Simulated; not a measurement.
# Energy, volume and coordination in SiSn₅

All numbers below come from an electronic-structure code, DFT PBE, scalar-relativistic, plane waves, PAW. All cells share a 420 eV cutoff and Γ-centred k meshes spaced at most about 0.3 Å⁻¹ (about 0.25 or finer for metals, 2π included). No spin polarisation.

Temperature and zero-point effects are left out. Rows are sorted by volume; energies count from the lowest form computed. Coordination counts Sn atoms around Si (those within 1.25 times the shortest such distance or 1.15 times the sum of covalent radii; the shortest distance is added where it is long for a bond). The table shows 5 of 10 forms computed.

| row | form | source | atoms | coordination | V (Å³/atom) | gap on mesh (eV) | ΔE (meV/atom) |
| --- | --- | --- | --- | --- | --- | --- | --- |
| 1 | P-62m | invented | 6 | Si 12 from 3.3 Å | 25.9 | 0 | ? |
| 2 | R32 | invented | 6 | Si 12 from 3.3 Å | 25.9 | 0 | 124 |
| 3 | P6/mmm | invented | 6 | Si 8 from 3.0 Å | 26.4 | 0 | 57 |
| 4 | F-43m | invented | 6 | Si 16 from 3.6 Å | 28.0 | 0 | 337 |
| 5 | P-3m1 | invented | 12 | Si 1 | 33.9 | 0 | 0 |

The cell of row 1:

```cif
data_structure
_symmetry_space_group_name_H-M 'P-62m'
_symmetry_Int_Tables_number 189
_cell_length_a 5.7094
_cell_length_b 5.7094
_cell_length_c 5.4962
_cell_angle_alpha 90.000
_cell_angle_beta 90.000
_cell_angle_gamma 120.000
_cell_volume 155.16
loop_
_atom_site_label
_atom_site_type_symbol
_atom_site_symmetry_multiplicity
_atom_site_Wyckoff_symbol
_atom_site_fract_x
_atom_site_fract_y
_atom_site_fract_z
_atom_site_occupancy
Si1 Si 1 b 0.00000 0.00000 0.50000 1
Sn1 Sn 2 d 0.66667 0.33333 0.50000 1
Sn2 Sn 3 f 0.32242 0.00000 0.00000 1
```

Question: Estimate the missing energy, and say where the row ranks.

Answer: 109 meV/atom, which puts it above row 3 and below row 2. Counting Sn atoms around Si, row 1 has Si 12 from 3.3 Å and the lowest form (row 5) has Si 1.

An observed structure of this formula, if there is one, may be missing.

For metals, differences of a few meV/atom aren't resolved. The zero gap of P-3m1 may come from the functional, which often closes small gaps. Cells relaxed within their symmetry can be saddle points. Some candidate types were left out of the draw beforehand, so a known form may be missing.
